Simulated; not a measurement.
## Phonon dispersion of KRb

Computed with DFT PBE, scalar-relativistic, plane waves, PAW. Plane waves to 420 eV; Γ-centred k mesh 12×12×8; Fermi-Dirac smearing of 0.15 eV. No spin polarisation. Phonons by linear response, acoustic sum rule imposed.

Relaxed structure:
```
CELL_PARAMETERS angstrom
4.90655 0.00000 0.00000
-2.45328 4.24920 0.00000
0.00000 0.00000 7.97829
ATOMIC_POSITIONS crystal
K 0.33333 0.66667 0.50000
Rb 0.00000 0.00000 0.00000
```

The cell was found from a structure generator's guess, not taken from experiment. In a metal, frequencies and elastic constants depend on the k mesh and the smearing, soft modes and shear constants most. The q mesh is coarse, so values between its points are rough.

Force constants from linear response on a 2×2×1 q mesh.

Path: Γ–M–K–Γ–A–L–H–A | L–M | H–K. Only the points of the 2×2×1 mesh were computed; the rest is interpolation, which is rough on so few points. On the mesh no mode is imaginary. Distance along the path (Å⁻¹), then the branches (cm⁻¹, negative for imaginary):
```
0.000  0 0 0 25 25 62
0.092  4 4 10 26 28 62
0.185  9 9 19 29 33 61
0.277  12 13 28 32 39 60
0.370  16 18 36 36 46 59
0.462  19 22 39 42 52 58
0.554  21 25 42 47 56 56
0.647  22 27 43 50 55 59
0.739  23 28 44 51 55 60
0.793  23 28 44 50 55 60
0.846  25 29 45 50 55 59
0.899  28 29 46 50 54 59
0.953  30 31 47 50 54 58
1.006  31 34 47 50 53 58
1.060  32 37 46 51 53 57
1.113  32 40 44 52 53 56
1.166  33 41 44 52 53 55
1.273  32 38 45 52 53 56
1.380  29 33 44 50 54 56
1.486  25 28 40 46 53 56
1.593  20 22 35 42 49 58
1.700  16 17 29 36 42 60
1.806  10 11 21 30 35 61
1.913  5 5 11 27 28 62
2.020  0 0 0 25 25 62
2.069  2 2 6 25 25 62
2.118  5 5 11 25 25 61
2.168  7 7 16 24 24 60
2.217  9 9 22 24 24 58
2.266  11 11 23 23 26 56
2.315  12 12 22 22 30 54
2.365  14 14 21 21 34 52
2.414  14 14 21 21 35 51
2.506  15 17 22 24 35 51
2.599  17 23 25 30 34 51
2.691  20 28 30 34 38 52
2.783  23 32 34 37 45 52
2.876  25 33 35 43 51 52
2.968  27 33 38 47 52 56
3.061  29 33 39 50 52 59
3.153  29 33 40 51 52 60
3.206  30 33 40 50 52 60
3.260  31 33 41 50 52 59
3.313  32 33 43 50 52 59
3.366  33 35 45 49 52 58
3.420  33 37 47 48 52 57
3.473  33 39 46 50 52 56
3.526  33 42 45 52 52 55
3.580  33 44 44 52 53 53
3.687  33 40 46 50 52 56
3.793  33 36 46 46 52 55
3.900  31 33 41 44 52 53
4.007  27 34 36 40 48 52
4.113  22 31 33 34 40 52
4.220  18 25 26 32 34 51
4.327  15 18 22 24 34 51
4.434  14 14 21 21 35 51
4.434  29 33 40 51 52 60
4.483  29 33 40 51 52 60
4.532  28 32 41 51 53 60
4.581  27 31 42 51 53 60
4.630  26 30 42 51 54 60
4.680  24 29 43 51 54 60
4.729  24 29 44 51 54 60
4.778  23 28 44 51 55 60
4.827  23 28 44 51 55 60
4.827  33 44 44 52 53 53
4.877  33 43 44 52 53 54
4.926  33 43 44 52 53 54
4.975  33 43 44 52 53 54
5.024  33 42 44 52 53 54
5.074  33 42 44 52 53 55
5.123  33 41 44 52 53 55
5.172  33 41 44 52 53 55
5.221  33 41 44 52 53 55
```

Cost: the PBE phonon run behind this needed 12 min (wall time) on one thread of AMD EPYC (Zen 3), with a peak memory of 1.7 GiB. Command: `dft run input.yaml --threads 1 --pin off --max-ram 2560MiB --backend cpu --events-out ev --progress --plain --runs-dir out`. The host was shared, and the program was a development build.
